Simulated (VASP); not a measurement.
Here is a VASP 6.6.1 calculation.

INCAR

```
SYSTEM = CsRe
PREC = Accurate
ENCUT = 600
EDIFF = 1E-7
ISMEAR = -1
SIGMA = 0.05
LREAL = .FALSE.
LASPH = .TRUE.
NELM = 100
ALGO = Fast
ISIF = 3
LWAVE = .FALSE.
LCHARG = .FALSE.
GGA = PS
IBRION = 2
NSW = 40
EDIFFG = -0.01
PSTRESS = 0
```

Contents of KPOINTS:

```
regular mesh
0
G
  7 7 7
  0 0 0
```

POSCAR

```
CsRe
1.0
    0.0000000000      3.4223023900      3.4223023900
    3.4223023900      0.0000000000      3.4223023900
    3.4223023900      3.4223023900      0.0000000000
Cs Re
1 1
Direct
    0.2500000000      0.2500000000      0.2500000000
    0.5000000000      0.5000000000      0.5000000000
```

Potentials or basis: VASP PAW PBE potentials, release 64 (Cs_sv, Re).

Command:

```sh
$ cat potpaw_PBE.64/Cs_sv/POTCAR potpaw_PBE.64/Re/POTCAR > POTCAR
$ mpirun -np 1 vasp_std > vasp.out
```

(1) Predict the relaxed volume.

(2) Predict the space group after relaxing (to 0.05 Å).

(3) What does it give for the relaxed cell?

(4) What does it give for the band gap on the k mesh?

Answers

(1) 30.22 Å³/atom.

(2) F-43m (No. 216).

(3) a = 4.405 Å, b = 4.405 Å, c = 4.405 Å, α = 60.00°, β = 60.00°, γ = 60.00°.

(4) none (metal or under the smearing width).

Caveat: the volume moved by over 15 % at a fixed basis, so the end points are rough; the PAW data sets were made with another functional, which shifts forces and pressure a little.

The PBEsol cell relaxation behind this (2 atoms in its input) needed 5.8 min on one MPI rank of Intel Xeon Platinum 8488C (Sapphire Rapids). The host was shared with other jobs.
